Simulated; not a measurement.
The calculation used DFT PBE, scalar-relativistic, plane waves, PAW. All cells share a 420 eV cutoff and Γ-centred k meshes spaced at most about 0.3 Å⁻¹ (about 0.25 or finer for metals, 2π included). Spin is collinear.

Temperature and zero-point effects are left out.

Compare these two cells of NiGe2O3, each relaxed at this level.

A. (parallel moments up to 1.4 μB)

```
CELL_PARAMETERS angstrom
3.51764 0.00000 0.00000
0.00000 3.51764 0.00000
0.00000 0.00000 6.51568
ATOMIC_POSITIONS crystal
Ge 0.00000 0.00000 0.03861
Ge 0.00000 0.00000 0.44558
Ni 0.50000 0.50000 0.73162
O 0.50000 0.50000 0.03455
O 0.50000 0.00000 0.58107
O 0.00000 0.50000 0.58107
```

B. (parallel moments up to 0.8 μB)

```
CELL_PARAMETERS angstrom
-1.47783 2.02564 6.64696
1.47783 -2.02564 6.64696
1.47783 2.02564 -6.64696
ATOMIC_POSITIONS crystal
Ge 0.63779 0.63779 0.00000
Ge 0.36221 0.36221 0.00000
Ni 0.00000 0.00000 0.00000
O 0.50000 0.00000 0.50000
O 0.09764 0.59764 0.50000
O 0.90236 0.40236 0.50000
```

**Question.** Which would you expect to be lower, and how large is the difference?

**Answer.** B is lower, by 32 meV/atom. A has space group P4mm (No. 99), 13.4 Å³/atom and no gap on its mesh; B has space group Immm (No. 71), 13.3 Å³/atom and no gap. Counting O atoms around Ge and Ni (those within 1.25 times the shortest such distance or 1.15 times the sum of covalent radii; a plus sign parts nearer from farther groups; the shortest distance is added where it is long for a bond; a slash parts the counts of unlike sites), A has Ni 5, Ge 4/4 from 2.5 Å and B has Ni 6, Ge 2+2. Both come from invented guesses. The lowest form computed isn't among them: it has space group Amm2 (No. 38), 12.6 Å³/atom and lies 58 meV/atom below the best shown.

No dispersion correction is applied, so the spacing and binding between layers, chains or molecules are poorly described (Immm), and this can change margins and order among such cells. In such compounds of Ni a zero gap at this level may well be an artefact, since no Hubbard U is applied. The magnetic state reached may not be the lowest. Cells relaxed within their symmetry can be saddle points. Some structure types and database cells were kept out of the candidates from the start, so a known form may be missing.
